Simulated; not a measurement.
# A series in volume ratio on LaP

All results are calculated. Plane-wave density functional theory, PAW datasets, Gaussian smearing 0.05 eV: equation of state, the given cell scaled in volume with shape and atoms relaxed at each volume.

The cell before it is scaled or strained (space group Fm-3m, No. 225):
```
CELL_PARAMETERS angstrom
0.00000 3.02650 3.02650
3.02650 0.00000 3.02650
3.02650 3.02650 0.00000
ATOMIC_POSITIONS crystal
La 0.50000 0.50000 0.50000
P 0.00000 0.00000 0.00000
```

Settings of every row: paw set soft_2; functional PBE; spin treatment none; moment partition spheres; spin axis none; wave cutoff 420 eV; k mesh 10x10x10; symmetry use detected.

Atom hubbard u: 0 on all atoms.

```csv
row,volume ratio,V (Å³/atom),energy above given cell (meV per atom),pressure (GPa)
1,0.945,26.198,20.86,4.545
2,0.96,26.614,10.82,3.193
3,0.98,27.168,2.65,1.527
4,1,27.723,0,0.009
5,1.02,28.277,2.39,-1.369
6,1.04,28.832,?,?
7,1.07,29.663,27.28,-4.259
8,1.1,30.495,53.14,-5.673
```

Question: what energy above given cell and pressure should row 6 give?

Worked fit of energy above given cell. Take u = (V_r/V)^(2/3) − 1 with V_r = 27.723 Å³ an atom, which is twice the finite (Eulerian) strain; such expansions in the strain, on which the Birch-Murnaghan equation of state is built, carry the rest volume and the bulk modulus. The shown rows have u = 0.03844, 0.02759, 0.01357, 0, -0.0131, -0.04409, -0.06156. Least squares give energy above given cell = 0.023 + 2.26 × u + 14056.9 × u² meV per atom; a straight line predicts inner rows, each left out in turn, worse (root mean square 13 against 0.036 meV per atom). The rows lie off it by -0.02, 0.03, 0.01, -0.02, -0.02, 0.03, -0.01. Its lowest point lies at u = -0.0001, or V = 27.73 Å³ an atom, and the curvature there gives the bulk modulus with shape and atoms relaxed, B = (4/9)(1 + u)² E″(u)/V = 72.2 GPa. The withheld row has u = -0.02581, so the fit gives 0.023 + 2.26 × (-0.02581) + 14056.9 × (-0.02581)² = 9.33 meV per atom.

The calculation gave 9.33 meV per atom. The fit meets it to the printed digit.

Worked fit of pressure. Take u = (V_r/V)^(2/3) − 1 with V_r = 27.723 Å³ an atom, which is twice the finite (Eulerian) strain; such expansions in the strain, on which the Birch-Murnaghan equation of state is built, carry the rest volume and the bulk modulus. The shown rows have u = 0.03844, 0.02759, 0.01357, 0, -0.0131, -0.04409, -0.06156. Least squares give pressure = 0.0084 + 108.186 × u + 258.11 × u² GPa; a straight line predicts inner rows, each left out in turn, worse (root mean square 0.24 against 0.0042 GPa). The rows lie off it by -0.003, 0.003, 0.003, 0.001, -0.004, 0.001, 0.000. The pressure vanishes at u = -0.0001, or V = 27.73 Å³ an atom, and there the bulk modulus with shape and atoms relaxed is B = −V dP/dV = (2/3)(1 + u) dP/du = 72.1 GPa. The withheld row has u = -0.02581, so the fit gives 0.0084 + 108.186 × (-0.02581) + 258.11 × (-0.02581)² = -2.612 GPa.

The calculation gave -2.615 GPa. The fit lies 0.003 GPa (0.029 % of the column's range) above it; its largest miss of a shown row is 0.004 GPa.

Cost: 8 of the runs behind this (PBE single point; inputs of 2 atoms) took 1.9 to 12 s of wall time each (median 2.1 s), on 2 threads of Arm Neoverse N1. Launch command: `dft run input.yaml --threads 2 --pin off --max-ram 3072MiB --backend cpu --events-out ev --progress --plain --runs-dir out`. The hosts were shared, so the times are rough. The program was a development build.
